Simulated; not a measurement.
Method: DFT PBE, scalar-relativistic, plane waves, PAW. Settings: cutoff 420 eV, Γ-centred meshes spaced at most about 0.3 Å⁻¹, and about 0.25 Å⁻¹ or finer for metals (2π included), Gaussian smearing. No spin polarisation.

All energies are static (0 K, no zero-point motion).

Question: Order these relaxed structures of Bi6O by energy, lowest first, with the energy over the lowest of them.
A.

```xyz
7
Lattice="7.8080 0.0000 0.0000 -3.9040 6.7619 0.0000 0.0000 0.0000 4.4843" Properties=species:S:1:pos:R:3 pbc="T T T"
Bi    0.0000    0.0000    0.0000
Bi    0.0000    4.5079    2.2422
Bi    3.9040    2.2540    2.2422
Bi    3.9040    0.0000    0.0000
Bi   -1.9520    3.3809    0.0000
Bi    1.9520    3.3809    0.0000
O     0.0000    0.0000    2.2422
```

B.

```xyz
7
Lattice="5.5442 0.0000 0.0000 -2.7721 4.8014 0.0000 0.0000 0.0000 8.0635" Properties=species:S:1:pos:R:3 pbc="T T T"
Bi    0.0000    0.0000    2.2311
Bi    0.0000    0.0000    5.8323
Bi    2.7721    1.6005    0.2656
Bi    0.0000    3.2009    7.7979
Bi    0.0000    3.2009    2.8410
Bi    2.7721    1.6005    5.2225
O     0.0000    0.0000    0.0000
```

Answer: B (0 meV/atom), A (118 meV/atom). Forms: B P-3m1; A P6/mmm. Counting Bi atoms around O (those within 1.25 times the shortest such distance or 1.15 times the sum of covalent radii, 1.27 where that leaves under three): B has O 2; A has O 2. Both come from invented guesses. The lowest form computed isn't among them: it has space group R-3 (No. 148), 27.7 Å³/atom and lies 20 meV/atom below the best shown.

These runs have no spin–orbit coupling, which can matter for Bi. Cells relaxed within their symmetry can be saddle points. Some types were kept out of the candidates beforehand, so the set may lack a known form.
